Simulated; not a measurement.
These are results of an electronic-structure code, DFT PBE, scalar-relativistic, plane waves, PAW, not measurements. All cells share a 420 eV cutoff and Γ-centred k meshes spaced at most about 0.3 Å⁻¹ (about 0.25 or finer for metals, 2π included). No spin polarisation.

These are static total energies at zero pressure.

Question: Order these relaxed structures of Ga₂GeSe₂ by energy, lowest first, with the energy over the lowest of them.
A.

```xyz
5
Lattice="5.2829 0.0000 0.0000 0.0000 5.2829 0.0000 0.0000 0.0000 7.4591" Properties=species:S:1:pos:R:3 pbc="T T T"
Ga    0.0000    2.6414    0.0000
Ga    2.6414    0.0000    0.0000
Ge    2.6414    2.6414    0.0000
Se    2.6414    2.6414    2.4351
Se    2.6414    2.6414    5.0240
```

B.

```xyz
5
Lattice="2.0242 1.1687 7.9929 -2.0242 1.1687 7.9929 0.0000 -2.3374 7.9929" Properties=species:S:1:pos:R:3 pbc="T T T"
Ga    0.0000    0.0000    4.8667
Ga    0.0000    0.0000   19.1120
Ge    0.0000    0.0000    0.0000
Se    0.0000    0.0000   14.3727
Se    0.0000    0.0000    9.6060
```

C.

```xyz
10
Lattice="3.8954 0.0000 0.0000 -1.9477 3.3735 0.0000 0.0000 0.0000 20.9775" Properties=species:S:1:pos:R:3 pbc="T T T"
Ga    1.9477    1.1245   13.3973
Ga    0.0000    2.2490    7.5802
Ga    0.0000    0.0000    1.2316
Ga    0.0000    0.0000   19.7459
Ge    0.0000    2.2490   10.0421
Ge    1.9477    1.1245   10.9354
Se    0.0000    0.0000    6.4524
Se    0.0000    0.0000   14.5251
Se    1.9477    1.1245   18.6138
Se    0.0000    2.2490    2.3638
```

D.

```xyz
10
Lattice="3.8835 0.0000 0.0000 -1.9418 3.3632 0.0000 0.0000 0.0000 22.2511" Properties=species:S:1:pos:R:3 pbc="T T T"
Ga    1.9418    1.1211   17.0705
Ga    1.9418    1.1211   14.5975
Ga    0.0000    2.2422    5.1806
Ga    0.0000    2.2422    7.6537
Ge    0.0000    2.2422    0.3863
Ge    1.9418    1.1211   21.8649
Se    0.0000    0.0000   13.4565
Se    0.0000    0.0000   18.2143
Se    0.0000    0.0000    4.0368
Se    0.0000    0.0000    8.7947
```

Answer: C (0 meV/atom), D (96 meV/atom), B (227 meV/atom), A (907 meV/atom). Forms: C P-3m1; D P-3m1; B R-3m; A P4/mmm. Counting Ge or Se atoms around Ga (for each partner element, those within 1.25 times its shortest distance or 1.15 times the sum of covalent radii, where it is the nearest in units of that sum or under 1.3; a slash parts the counts of unlike sites): C has Ga 3/4; D has Ga 3; B has Ga 3; A has Ga 2. C holds Ge–Ge nets (shortest 2.42 Å); D holds Ge–Ge nets (shortest 2.37 Å); A holds Se–Se pairs (shortest 2.59 Å) (bonds between like non-metal atoms; other contacts aren't counted). All come from invented guesses.

No dispersion correction is applied, so the spacing and binding between layers, chains or molecules are poorly described (P-3m1 at 27.6 Å³/atom, P-3m1 at 29.1 Å³/atom), and this can change margins and order among such cells. Cells relaxed within their symmetry can be saddle points. Some types were kept out of the candidates beforehand, so the set may lack a known form.
